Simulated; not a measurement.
Single point with r2SCAN, with U_eff = 4.62 eV on Cr d (atomic projectors), no spin polarisation. Cutoff 500 eV, PAW datasets, 7×7×7 Γ-centred k mesh, fermi-dirac filling (width 0.1 eV).

Computed maps in the lattice plane spanned by a (left to right, 5.69 Å, 17 points from zero) and b (bottom to top, 5.69 Å, 17 points from zero), 120° apart, at height 0.244 along c. The fields are smooth PAW ones with compensation charges, not the true ones near nuclei.

Valence density. Digits on a logarithmic scale: 0 up to 0.03 e/Å³, each further digit a factor of 1.6, 9 from 1.3 e/Å³ up:
```
46999852125899964
59999841148999954
79999631369999744
79997411479997434
78864101468874224
55431001345532123
22111111122223322
11134431112466642
12467642125799752
25899852258999852
58999852479999742
79999732699999623
79997423699996324
79974213678763124
56543222455422234
44444432222234444
34577752112577754
```

ELF. Ten even steps from '0' (0.01) to '9' (0.87):
```
04899961016999840
38868950059868830
79669820289669711
89898400489898202
89984000489983003
56520000256510001
01000000010001100
00024420000278720
01588851006999960
06999960069999960
59868950299889920
89669810799899701
89898301899998103
78872001799971002
34310000266200001
00012310000013210
00378850000588730
```

Q: The cell is K2CrF6. Which atoms lie within 0.2 Å of this plane, and where (fractions of a and b)?

A: F at (0.16, 0.84), F at (0.16, 0.31), F at (0.69, 0.84). The whole cell:
```
F Cr K
1.0
     5.69115    0.00000    0.00000
    -2.84557    4.92868    0.00000
     0.00000    0.00000    4.63656
F Cr K
6 1 2
Direct
  0.15600 0.84400 0.24400
  0.15600 0.31200 0.24400
  0.68800 0.84400 0.24400
  0.84400 0.15600 0.75600
  0.31200 0.15600 0.75600
  0.84400 0.68800 0.75600
  0.00000 0.00000 0.00000
  0.33330 0.66670 0.70000
  0.66670 0.33330 0.30000
```

Origin: a known structure type with other elements, at an estimated volume, so it need not be a known compound. Caveats: no spin polarisation, so a magnetic state may lie lower; atoms or cell far from equilibrium.

Timing: the run behind this (9 atoms in its input) needed 69 s of wall time on one thread (processor not recorded). The program was a development build.
